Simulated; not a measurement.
A trial structure of Co2BrCl3 was built thus: species swapped into a database cell of Zr2As3Se (P4mm, No. 99), with Co on the Zr sites, Cl on the As sites and Br on the Se sites. Its size is a rough estimate.

```
Co Br Cl
1.0
     3.90192    0.00000    0.00000
     0.00000    3.90192    0.00000
     0.00000    0.00000    8.29714
Co Br Cl
2 1 3
Direct
  0.50000 0.50000 0.73655
  0.00000 0.00000 0.26487
  0.00000 0.00000 0.62175
  0.50000 0.00000 0.99985
  0.00000 0.50000 0.99985
  0.50000 0.50000 0.37714
```

These are results of DFT PBE, scalar-relativistic, plane waves, PAW, not measurements. Cutoff 420 eV, Gaussian smearing, Γ-centred meshes. Cell and atoms relax first on a coarse mesh, the cell is then made exact in the group found at 0.06 to 0.08 Å, and last on a converged mesh; the steps can't lower the symmetry of their start. Collinear spin, starting moments Co 3.0 (×2) μB.

A guess keeps its type if space group and coordination stay and the shape of the cell changes little (axis ratios within about 15 %, angles within 6°); the volume may change.

**Question.** Does it keep its structure type, or change into something else?

**Answer.** It doesn't keep its type. The symmetry stays P4mm (No. 99). The volume per atom grows by 46.0 %, from 21.1 to 30.7 Å³. The shortest distance goes from 2.76 Å (Cl–Cl) to 2.12 Å (Co–Cl). The ratio c/a of the conventional cell changes by a factor of 0.88. Counting neighbours within 15 % of an atom's shortest distance, the start has Br 5, Cl 5/8, Co 9 and the end Br 1, Cl 1/4, Co 1/5. In detail, at the end around Co on its first site lie 1 Cl at 2.12 Å and 4 Cl at 2.46 Å; Br has 1 Co at 2.25 Å; Cl on a site of symmetry 2mm is surrounded by 4 Co at 2.46 Å; 2 more sites not described.

```
Co Br Cl
1.0
     4.61339    0.00000    0.00000
     0.00000    4.61339    0.00000
     0.00000    0.00000    8.66837
Co Br Cl
2 1 3
Direct
  0.50000 0.50000 0.89742
  0.00000 0.00000 0.09717
  0.00000 0.00000 0.35708
  0.50000 0.00000 0.99752
  0.00000 0.50000 0.99752
  0.50000 0.50000 0.65329
```

The last run used collinear spin, an 8×8×4 mesh (in the run's order of axes) for its 6-atom cell and Gaussian smearing of 0.10 eV. Weakly bound directions are ill-defined at this level, which has no dispersion term. No Hubbard U is applied to the open shell of Co. The magnetic state reached may not be the lowest. A structure relaxed within its symmetry needn't be a true minimum. Another cell of the same search, in R-3m, lies 129 meV/atom lower, so this cell isn't the stable form at this level.

In counts of neighbours, a slash parts the counts of unlike sites.

Cost: 4 of the runs behind this (inputs of 6 atoms; 1 unconverged or failed) lasted 8.4 to 19 min of wall time each, on one thread of Intel Xeon at 2.5 GHz (Skylake/Cascade Lake). Launch command: `dft run input.yaml --threads 1 --pin off --max-ram 2560MiB --backend cpu --events-out ev --progress --plain --runs-dir out`. The hosts were shared with other jobs. The program was a development build.
